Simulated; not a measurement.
## Relaxing an invented Cs2MnS2 structure

The calculation used DFT PBE, scalar-relativistic, plane waves, PAW. Cutoff 420 eV, Gaussian smearing, Γ-centred meshes. Cell and atoms relax first on a coarse mesh, the cell is then made exact in the group found at 0.06 to 0.08 Å, and last on a converged mesh; the steps can't lower the symmetry of their start. Collinear spin, starting moments Mn 4.0 μB.

A trial structure of Cs2MnS2 was built thus: random cell by space group and Wyckoff sites (P-6m2, No. 187). The dimensions are guesses.

```cif
data_structure
_symmetry_space_group_name_H-M 'P-6m2'
_symmetry_Int_Tables_number 187
_cell_length_a 5.1468
_cell_length_b 5.1468
_cell_length_c 7.7154
_cell_angle_alpha 90.000
_cell_angle_beta 90.000
_cell_angle_gamma 120.000
_cell_volume 177.00
loop_
_atom_site_label
_atom_site_type_symbol
_atom_site_symmetry_multiplicity
_atom_site_Wyckoff_symbol
_atom_site_fract_x
_atom_site_fract_y
_atom_site_fract_z
_atom_site_occupancy
Cs1 Cs 1 d 0.33333 0.66667 0.50000 1
Cs2 Cs 1 c 0.33333 0.66667 0.00000 1
Mn1 Mn 1 e 0.66667 0.33333 0.00000 1
S1 S 2 i 0.66667 0.33333 0.69746 1
```

Energies over the elements count from the elements' standard structures at the same level, with no fitted energy shifts.

Q: Which structure results?

A: The symmetry stays P-6m2 (No. 187). The volume per atom grows by 36.7 %, from 35.4 to 48.4 Å³. The shortest distance goes from 2.33 Å (Mn–S) to 2.18 Å (Mn–S). Conventional cell: a = 5.683 Å, c = 8.653 Å. Cs on its first site is surrounded by 6 S at 3.92 Å and 2 Cs at 4.33 Å; Cs on its second site is surrounded by 3 Mn at 3.28 Å, 6 S at 3.94 Å and 2 Cs at 4.33 Å; Mn has 2 S at 2.18 Å and 3 Cs at 3.28 Å; S is surrounded by 1 Mn at 2.18 Å and 6 Cs at 3.92–3.94 Å.

```
Cs Mn S
1.0
     5.68308    0.00000    0.00000
    -2.84154    4.92169    0.00000
     0.00000    0.00000    8.65299
Cs Mn S
2 1 2
Direct
  0.33333 0.66667 0.50000
  0.33333 0.66667 0.00000
  0.66667 0.33333 0.00000
  0.66667 0.33333 0.74807
  0.66667 0.33333 0.25193
```

Q: Give its energy and gap.

A: The formation energy is −0.582 eV/atom, the gap on the 6×6×4 mesh of the 5-atom cell is 0.29 eV and the net moment per atom is 1.00 μB. The moment by site is Mn 3.7 μB.

The last run used collinear spin and Gaussian smearing of 0.01 eV. Kohn–Sham gaps at this level usually fall short of measured ones. No Hubbard U is applied to the 3d shell of Mn. The reference form of S is held partly by dispersion forces, which this level lacks. The magnetic state reached may not be the lowest. Small gaps are read on the mesh alone, and bands can cross between its points. Symmetry constrained the relaxation, so the result can be a saddle point. Another cell of the same search, in I4/mmm, lies 176 meV/atom lower, so this cell isn't the stable form at this level. Site moments count only spheres around the atoms; the net moment includes the space between them.

Timing: 3 of the runs behind this (PBE cell relaxation; inputs of 5 atoms) took 60 s to 2.9 min of wall time each, on one thread of Arm Neoverse V1. Launch command: `dft run input.yaml --threads 1 --pin off --max-ram 2560MiB --backend cpu --events-out ev --progress --plain --runs-dir out`. The hosts were shared, and the program was a development build.
